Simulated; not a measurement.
Method: DFT PBE, scalar-relativistic, plane waves, PAW. All cells share a 420 eV cutoff and Γ-centred k meshes spaced about 0.3 Å⁻¹ or finer (0.25 for metals, 2π included). Collinear spin where magnetic atoms keep a moment.

All energies are static (0 K, no zero-point motion).

Two forms of LiFeCl₄ were relaxed alike.

A. (ferromagnetic moments up to 2.6 μB)

Space group Cmmm (No. 65). a = 6.735 Å, b = 14.240 Å, c = 5.006 Å, α = 90.00°, β = 90.00°, γ = 90.00°
```csv
atom,site,symmetry,x,y,z
Li,2b,mmm,0.5000,0.0000,0.0000
Fe,2a,mmm,0.0000,0.0000,0.0000
Cl,8p,..m,0.2296,0.1095,0.0000
```

B. (ferromagnetic moments up to 2.6 μB)

Space group Cmmm (No. 65). a = 7.388 Å, b = 8.601 Å, c = 6.733 Å, α = 90.00°, β = 90.00°, γ = 90.00°
```tsv
atom	site	symmetry	x	y	z
Li	2b	mmm	0.5000	0.0000	0.0000
Fe	2c	mmm	0.5000	0.0000	0.5000
Cl	8o	.m.	0.7113	0.0000	0.2702
```

Problem. Which would you expect to be lower, and how large is the difference?

Solution. B is lower, by 5 meV/atom. A has space group Cmmm (No. 65), 40.0 Å³/atom and a gap of 0.22 eV on its mesh; B has space group Cmmm (No. 65), 35.7 Å³/atom and a gap of 0.26 eV. Counting Cl atoms around Fe and Li (those within 1.25 times the shortest such distance or 1.15 times the sum of covalent radii, 1.27 where that leaves under three), A and B both have Li 4, Fe 4. Both come from trial cells of a structure search, whose lowest cell (R3m, 27.6 Å³/atom) lies 100 meV/atom below the lower of the two.

No dispersion correction is applied, so the spacing and binding between layers, chains or molecules are poorly described (Cmmm at 40.0 Å³/atom, Cmmm at 35.7 Å³/atom), and this can change margins and order among such cells. Kohn–Sham gaps at this level usually fall short of measured ones. No Hubbard U is applied to the 3d shell of Fe. The magnetic state reached may not be the lowest. Small gaps are read on the mesh alone, and bands can cross between its points. Cells relaxed within their symmetry can be saddle points. Some types were kept out of the candidates beforehand, so the set may lack a known form.

Cost: 3 of the runs behind this (PBE cell relaxation; inputs of 6 atoms) took 32 to 70 s of wall time each, on one thread of AMD EPYC 9R45 (Zen 5). Launch command: `dft run input.yaml --threads 1 --pin off --max-ram 2560MiB --backend cpu --events-out ev --progress --plain --runs-dir out`. The hosts were shared with other jobs. The program was a development build.
